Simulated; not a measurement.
# GeSe2: the cost of one run

Computed with an electronic-structure code (DFT PBE, scalar-relativistic, plane waves, PAW, unless a step names another level, unless a step's input says otherwise).

2 further runs of the same task are left out: 2 set aside as unsound or not needed.

### Step 1. The starting structure

Symmetry: I-42d, No. 122, tetragonal system. Conventional cell: a = 6.074 Å, b = 6.074 Å, c = 9.649 Å, α = 90.00°, β = 90.00°, γ = 90.00°. Around Ge (site symmetry -4) lie 4 Se at 2.40 Å. Se (site symmetry 2) is surrounded by 2 Ge at 2.40 Å.

Structure file:

```
Ge Se
1.0
    -3.03677    3.03677    4.82439
     3.03677   -3.03677    4.82439
     3.03677    3.03677   -4.82439
Ge Se
2 4
Cartesian
  0.0000 3.0368 2.4122
  0.0000 0.0000 0.0000
  1.6207 -1.5184 6.0305
  1.4161 4.5552 1.2061
  1.5184 1.4161 -1.2061
  1.5184 1.6207 3.6183
```

It came out lowest among 22 distinct ends of the trial cells. At a tolerance of 0.02 Å it has space group I-42d (No. 122).

### Step 2. Relaxing to 0.001 eV/Å, on the response runs' mesh and smearing

input.yaml reads:

```yaml
crystal:
  lattice:
    - [-3.0367690133, 3.0367690133, 4.8243885454]
    - [3.0367690133, -3.0367690133, 4.8243885454]
    - [3.0367690133, 3.0367690133, -4.8243885454]
  atoms:
    - { symbol: Ge, position: [0.75, 0.25, 0.5] }
    - { symbol: Ge, position: [0.0, 0.0, 0.0] }
    - { symbol: Se, position: [0.375, 0.8918475973, 0.0168475973] }
    - { symbol: Se, position: [0.875, 0.3581524027, 0.9831524027] }
    - { symbol: Se, position: [0.1081524027, 0.125, 0.4831524027] }
    - { symbol: Se, position: [0.6418475973, 0.625, 0.5168475973] }
basis:
  ecutwfc: 420
kpoints:
  mp_grid: { grid: [6, 6, 6] }
hamiltonian:
  xc: pbe
scf:
  occupations: { method: fixed }
output:
  forces: true
  stress: true
  eigenvalues: true
relax:
  adjacent_minimum: "off"
  f_tol: 0.001
  max_steps: 60
  cell: { stress_tol: 0.01 }
```

Run with:

```sh
dft run input.yaml --threads 3 --pin off --max-ram 7680MiB --backend cpu --events-out ev --progress --plain --runs-dir out
```

**Question.** How long does this run take on 3 threads of Intel Xeon 6975P-C (Granite Rapids), shared host, and how much memory does it need?

About 17 s, with a peak of 0.69 GiB.
